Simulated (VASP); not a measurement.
Write the native input for VASP 6.6.1 that does the following.

| Item | Value |
| --- | --- |
| Task | single point |
| Functional | PBE |
| Potentials or basis | VASP PAW PBE potentials, release 64 (Ce, O) |
| Cutoff | 520 eV |
| k mesh | 7 × 11 × 12 |
| Occupations | fermi-dirac, width 0.05 eV |
| Spin | collinear spin, antiferromagnetic start |
| Starting moments | [1.0, -1.0, 0.0, 0.0] μB |
| Hubbard terms | Ce f U = 8 eV |
| Supercell matrix | [1, 1, 0, -1, 1, 0, 0, 0, 1] |
| Further INCAR settings | ALGO = Normal; EDIFF = 1e-06; NBANDS = 30 |

The structure of CeO lies in POSCAR:

```
CeO
1.0
    0.0000000000      1.4224239000      7.8607844000
   -2.4637104600      0.0000000000      0.0000000000
    0.0000000000     -1.4224239000      3.9303922000
Ce O
2 2
Direct
    0.5000000000      0.0000000000      0.5000000000
    0.0000000000      0.5000000000      0.5000000000
    0.0000000000      0.0000000000      0.0000000000
    0.5000000000      0.5000000000      0.0000000000
```

The cell comes from a database or a generator and needn't be the stable form of this composition.

The input as run:

INCAR

```
SYSTEM = CeO
ALGO = Normal
EDIFF = 1E-6
ENCUT = 520
GGA = PE
ISIF = 2
ISMEAR = -1
ISPIN = 2
LASPH = .TRUE.
LCHARG = .FALSE.
LDAU = .TRUE.
LDAUJ = 0 0
LDAUL = 3 -1
LDAUPRINT = 1
LDAUTYPE = 2
LDAUU = 8 0
LMAXMIX = 6
LORBIT = 11
LREAL = .FALSE.
LWAVE = .FALSE.
MAGMOM = 1 -1 0 0
NBANDS = 30
NELM = 150
PREC = Accurate
SIGMA = 0.05
```

KPOINTS

```
k-points
0
G
  7 11 12
  0 0 0
```

Potentials or basis: VASP PAW PBE potentials, release 64 (Ce, O).

The run is started by

```sh
$ cat potpaw_PBE.64/Ce/POTCAR potpaw_PBE.64/O/POTCAR > POTCAR
$ mpirun -np 1 vasp_std > vasp.out
```

It gave:

```
Pressure                                              : 179.9 GPa
Band gap on the k mesh                                : none (metal or under the smearing width)
Net moment                                            : 0.00 μB per cell
Valence electrons inside the program's atomic spheres : Ce 11.41; O 5.05
```

Caveat: the magnetic or orbital state may not be the lowest; the pressure on the cell as given is tens of GPa; spin-orbit coupling is left out, which moves the levels of the heavy elements.

Wall time 10 min on 1 thread of Intel(R) Xeon(R) 6975P-C (Granite Rapids) (shared host), peak memory 0.59 GiB.
